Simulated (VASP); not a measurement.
Write the native input for VASP 6.6.1 that does the following.

```
Task                   : band structure
Functional             : r2SCAN
Potentials or basis    : VASP PAW PBE potentials, release 64 (Ce, O)
Cutoff                 : 520 eV
k mesh                 : 9 × 9 × 9
Occupations            : fermi-dirac, width 0.05 eV
Spin                   : collinear spin, ferromagnetic start
Starting moments       : [1.0, 0.0] μB
Further INCAR settings : ALGO = Normal; EDIFF = 1e-06; NBANDS = 20
```

The structure of CeO lies in POSCAR:

```
CeO
1.0
    1.2318552300      0.7112119500      3.9303922000
   -1.2318552300      0.7112119500      3.9303922000
    0.0000000000     -1.4224239000      3.9303922000
Ce O
1 1
Direct
    0.5000000000      0.5000000000      0.5000000000
    0.0000000000      0.0000000000      0.0000000000
```

The cell comes from a database or a generator and needn't be the stable form of this composition.

The input as run:

INCAR

```
ALGO = Normal
EDIFF = 1E-6
ENCUT = 520
ISIF = 2
ISMEAR = -1
ISPIN = 2
LASPH = T
LCHARG = F
LMAXMIX = 6
LMIXTAU = T
LORBIT = 11
LREAL = F
LWAVE = F
MAGMOM = 1 0
METAGGA = R2SCAN
NBANDS = 20
NELM = 100
PREC = Accurate
SIGMA = 0.05
```

KPOINTS

```
k-points
0
Gamma
  9 9 9
```

KPOINTS_OPT

```
path GLB1,BZGX,QFP1Z,LP
15
line-mode
reciprocal
 0.0000000000  0.0000000000  0.0000000000  G
 0.5000000000  0.0000000000  0.0000000000  L

 0.5000000000  0.0000000000  0.0000000000  L
 0.5000000000  0.1884957276 -0.1884957276  B1

 0.8115042724  0.5000000000  0.1884957276  B
 0.5000000000  0.5000000000  0.5000000000  Z

 0.5000000000  0.5000000000  0.5000000000  Z
 0.0000000000  0.0000000000  0.0000000000  G

 0.0000000000  0.0000000000  0.0000000000  G
 0.3442478638  0.0000000000 -0.3442478638  X

 0.6557521362  0.3442478638  0.0000000000  Q
 0.5000000000  0.5000000000  0.0000000000  F

 0.5000000000  0.5000000000  0.0000000000  F
 0.6557521362  0.6557521362  0.1884957276  P1

 0.6557521362  0.6557521362  0.1884957276  P1
 0.5000000000  0.5000000000  0.5000000000  Z

 0.5000000000  0.0000000000  0.0000000000  L
 0.8115042724  0.3442478638  0.3442478638  P
```

Potentials or basis: VASP PAW PBE potentials, release 64 (Ce, O).

Run with:

```bash
$ cat potpaw_PBE.64/Ce/POTCAR potpaw_PBE.64/O/POTCAR > POTCAR
$ mpirun -np 1 vasp_std > vasp.out
```

Results of the run:

```yaml
Pressure: 129.6 GPa
Band_gap_along_the_path: none (metal or under the smearing width)
Net_moment: 0.11 μB per cell
Site_moments: Ce +0.12; O -0.01 μB
Valence_electrons_inside_the_program's_atomic_spheres: Ce 11.67; O 5.05
```

Caveat: the magnetic or orbital state may not be the lowest; the pressure on the cell as given is tens of GPa; the PAW data sets were made with another functional, which shifts forces and pressure a little; spin-orbit coupling is left out, which moves the levels of the heavy elements; without U or exact exchange the f levels are misplaced, which can close gaps and shift moments and volumes.

It took 13 min on 1 thread of Intel(R) Xeon(R) Platinum 8559C (Emerald Rapids), with other jobs on the host, peak memory 0.27 GiB.
